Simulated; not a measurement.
# zincblende-structured NiP

Computed with an electronic-structure code (plane waves, PAW, 420 eV cutoff): PBE, scalar-relativistic, collinear spin, 12×12×12 k-mesh, Gaussian smearing of 0.05 eV; PAW files: the program's generated set soft_2.

```xyz
2
Lattice="0.0000 2.5206 2.5206 2.5206 0.0000 2.5206 2.5206 2.5206 0.0000" Properties=species:S:1:pos:R:3 pbc="T T T"
Ni    0.0000    0.0000    0.0000
P     1.2603    1.2603    1.2603
```

This is a trial structure; measured cells of the compound in the Crystallography Open Database are in space group Pbca.

Magnetic state: non-magnetic, site spin moments none.

The cell is relaxed to zero pressure at this level.

The cell has space group F-43m (read at 0.01 Å). In it the stress is -0.12, -0.12, -0.12, 0.00, 0.00, 0.00 GPa and the largest force component 0.000 eV/Å. Each change below starts from this cell, without further relaxation. Stress is in GPa, positive in compression, in the order xx, yy, zz, yz, xz, xy; energies are counted from the cell above and are free energies with the smearing's entropy, which match forces and stress in a metal.

Problem. What happens when atom 1 (Ni) is moved by 0.02 Å along y?

Solution. The energy changes by 2.0 meV per cell, and the force on it along the shift is -0.204 eV/Å (−F/u = 10.20 eV/Å²). Stress: -0.09, -0.12, -0.09, 0.00, 1.05, 0.00.
| atom | Fx (eV/Å) | Fy | Fz |
| --- | --- | --- | --- |
| Ni1 | 0.000 | -0.204 | 0.000 |
| P2 | 0.000 | 0.204 | 0.000 |
In a harmonic crystal the energy would rise by −½F·u = ½ × 10.20 × 0.02² eV = 2.0 meV, which matches.

Problem. One atom was moved along a Cartesian axis, and these forces appeared. Which atom, and about how far?
```tsv
atom	Fx (eV/Å)	Fy	Fz
Ni1	-1.202	0.000	0.000
P2	1.202	0.000	0.000
```

Solution. Atom 1 (Ni) is moved by 0.12 Å along x; the energy changes by 72.7 meV per cell. Moving the other atom the opposite way is the same thing.

Problem. What stress follows from an engineering strain of -2 % in xy, atoms carried along?

Solution. -0.15, -0.15, 0.09, 0.00, 0.00, 1.07 GPa; the energy changes by 2.0 meV per cell.
```
atom  Fx (eV/Å)     Fy      Fz
 Ni1      0.000  0.000  -0.214
  P2      0.000  0.000   0.214
```
The change of the stress over the strain gives a clamped-atom stiffness of about 53 GPa for this component.
In a harmonic crystal the energy would rise by V(½Cε² − σ₀ε), with σ₀ the stress of the unstrained cell, = 2.1 meV, close to the run's value; the rest is anharmonic or numerical.

Problem. What stress follows from an engineering strain of -2 % in yz, atoms carried along?

Solution. 0.09, -0.15, -0.15, 1.07, 0.00, 0.00 GPa; the energy changes by 2.0 meV per cell.
```
atom  Fx (eV/Å)     Fy     Fz
 Ni1     -0.214  0.000  0.000
  P2      0.214  0.000  0.000
```
The change of the stress over the strain gives a clamped-atom stiffness of about 53 GPa for this component.
In a harmonic crystal the energy would rise by V(½Cε² − σ₀ε), with σ₀ the stress of the unstrained cell, = 2.1 meV, close to the run's value; the rest is anharmonic or numerical.

Problem. All atoms and the cell are disturbed at random:
```xyz
2
Lattice="-0.0205 2.5138 2.5218 2.4651 -0.0132 2.5146 2.4613 2.5027 -0.0094" Properties=species:S:1:pos:R:3 pbc="T T T"
Ni   -0.0961   -0.1396   -0.0045
P     1.3226    1.3904    1.2613
```
Give the energy change, the stress and the forces.

Solution. 624.1 meV per cell; stress 9.63, 6.13, 14.95, -13.14, -18.11, 4.81 GPa.
| atom | Fx (eV/Å) | Fy | Fz |
| --- | --- | --- | --- |
| Ni1 | 2.335 | 3.091 | -2.049 |
| P2 | -2.335 | -3.091 | 2.049 |

Problem. All atoms and the cell are disturbed at random:
```xyz
2
Lattice="-0.0119 2.4845 2.5168 2.5035 -0.0256 2.5305 2.4999 2.4946 -0.0220" Properties=species:S:1:pos:R:3 pbc="T T T"
Ni    0.0372    0.0268   -0.0188
P     1.2107    1.2116    1.2751
```
Give the energy change, the stress and the forces.

Solution. 58.5 meV per cell; stress 1.34, 1.47, 1.90, 4.79, 2.93, -1.38 GPa.
| atom | Fx (eV/Å) | Fy | Fz |
| --- | --- | --- | --- |
| Ni1 | -0.871 | -0.503 | 0.167 |
| P2 | 0.871 | 0.503 | -0.167 |

Time and hardware: 7 timed runs behind this (inputs of 2 atoms) needed 15 to 61 s of wall time each (median 20 s), on 2 threads of Arm Neoverse V2. Launch command: `dft run input.yaml --threads 2 --pin off --max-ram 2662MiB --backend cpu --events-out ev --progress --plain --runs-dir out`. The hosts were shared with other jobs. The program was a development build.
